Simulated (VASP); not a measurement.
Input of a VASP 6.6.1 run:

File INCAR:

```
ALGO     = Fast           # electronic algorithm
EDIFF    = 1E-6           # SCF threshold, eV
ENCUT    = 520            # plane-wave cutoff, eV
GGA      = PE             # functional
ISIF     = 2              # what is computed and relaxed
ISMEAR   = 0              # smearing method
LASPH    = True           # aspherical terms in the spheres
LCHARG   = False          # write CHGCAR
LREAL    = False          # projectors in reciprocal space
LWAVE    = False          # write WAVECAR
NBANDS   = 54             # bands
NELM     = 100            # most SCF steps
PREC     = Accurate       # precision mode
SIGMA    = 0.02           # smearing width, eV
```

The input KPOINTS:

```
k-points
0
Gamma
  6 6 4
```

File POSCAR:

```
SiGeO4
1.0
    5.3076207029      0.0000000000      0.0000000000
    0.0000000000      5.3076207029      0.0000000000
    0.0000000000      0.0000000000      8.3421819089
Si Ge O
2 2 8
Direct
    0.5000000000      0.0000000000      0.0000000000
    0.0000000000      0.5000000000      0.5000000000
    0.0000000000      0.0000000000      0.2500000000
    0.0000000000      0.0000000000      0.7500000000
    0.2830607713      0.0000000000      0.1445146027
    0.7169392287      0.0000000000      0.1445146027
    0.2830607713      0.0000000000      0.8554853973
    0.7169392287      0.0000000000      0.8554853973
    0.0000000000      0.2830607713      0.3554853973
    0.0000000000      0.7169392287      0.3554853973
    0.0000000000      0.2830607713      0.6445146027
    0.0000000000      0.7169392287      0.6445146027
```

Potentials or basis: VASP PAW PBE potentials, release 64 (Si, Ge_d, O).

Run with:

```bash
$ cat potpaw_PBE.64/Si/POTCAR potpaw_PBE.64/Ge_d/POTCAR potpaw_PBE.64/O/POTCAR > POTCAR
$ mpirun -np 1 vasp_std > vasp.out
```

(1) What does it give for the largest force?

(2) Estimate the pressure.

(3) Estimate the band gap on the k mesh.

Results:

(1) 0.083 eV/Å.

(2) -0.2 GPa.

(3) 1.72 eV, indirect (least direct gap 1.74 eV).

Run time: the PBE single point behind this (12 atoms in its input) needed 5.7 min of wall time on one MPI rank of Intel Xeon Platinum 8559C (Emerald Rapids). The host was shared with other jobs, which can slow a run.
